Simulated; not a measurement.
The calculation used DFT PBE, scalar-relativistic, plane waves, PAW. Settings: cutoff 420 eV, Γ-centred meshes spaced at most about 0.3 Å⁻¹, and about 0.25 Å⁻¹ or finer for metals (2π included), Gaussian smearing. No spin polarisation.

Temperature and zero-point effects are left out.

Compare these two cells of Sn4AsSe, each relaxed at this level.

A.

```yaml
crystal:
  lattice:
    - [4.31779, 0.00000, 0.00000]
    - [0.00000, 4.31779, 0.00000]
    - [0.00000, 0.00000, 8.67378]
  atoms:
    - { symbol: Sn, position: [0.00000, 0.50000, 0.98754] }
    - { symbol: Sn, position: [0.00000, 0.00000, 0.35816] }
    - { symbol: Sn, position: [0.50000, 0.00000, 0.98754] }
    - { symbol: Sn, position: [0.50000, 0.50000, 0.65362] }
    - { symbol: As, position: [0.00000, 0.00000, 0.69082] }
    - { symbol: Se, position: [0.50000, 0.50000, 0.32233] }
```

B.

```yaml
crystal:
  lattice:
    - [4.14969, 0.00000, 0.00000]
    - [-2.07484, 3.59374, 0.00000]
    - [0.00000, 0.00000, 10.88864]
  atoms:
    - { symbol: Sn, position: [0.00000, 0.00000, 0.00513] }
    - { symbol: Sn, position: [0.66667, 0.33333, 0.30715] }
    - { symbol: Sn, position: [0.33333, 0.66667, 0.64093] }
    - { symbol: Sn, position: [0.66667, 0.33333, 0.82145] }
    - { symbol: As, position: [0.33333, 0.66667, 0.15443] }
    - { symbol: Se, position: [0.00000, 0.00000, 0.47590] }
```

Question: Which form is favoured at zero pressure, and by what margin per atom?

Answer: B is lower, by 59 meV/atom. A has space group P4mm (No. 99), 27.0 Å³/atom and no gap on its mesh; B has space group P3m1 (No. 156), 27.1 Å³/atom and no gap. Counting As or Se atoms around Sn (for each partner element, those within 1.25 times its shortest distance or 1.15 times the sum of covalent radii, where it is the nearest in units of that sum or under 1.3; the shortest distance is added where it exceeds 1.18 times the sum of covalent radii; a slash parts the counts of unlike sites), A has Sn 2 from 3.4 Å/5 and B has Sn 3/3 from 4.3 Å/6. In A, Sn on a site of symmetry 2mm is surrounded by 4 Sn at 3.05 Å, 2 As at 3.36 Å, 2 Sn at 3.61 Å, 2 Se at 3.62 Å and 2 Sn at 3.87 Å; around As lie 1 Sn at 2.89 Å, 4 Sn at 3.07 Å and 4 Sn at 3.36 Å; Se is surrounded by 1 Sn at 2.87 Å, 4 Sn at 3.07 Å and 4 Sn at 3.62 Å; 2 more sites not described. In B, around Sn on its first site lie 3 As at 2.90 Å and 3 Sn at 3.12 Å; As is surrounded by 6 Sn at 2.90–2.92 Å; Se is surrounded by 6 Sn at 2.99–3.02 Å; 3 more sites not described. Both come from invented guesses. The lowest form computed isn't among them: it has space group Pm (No. 6), 28.1 Å³/atom and lies 22 meV/atom below the best shown.

In P4mm, P3m1 an odd number of electrons in the primitive cell allows no gap without spin; a larger cell or a magnetic state could open one. Cells relaxed within their symmetry can be saddle points. Some candidate types were left out of the draw beforehand, so a known form may be missing.
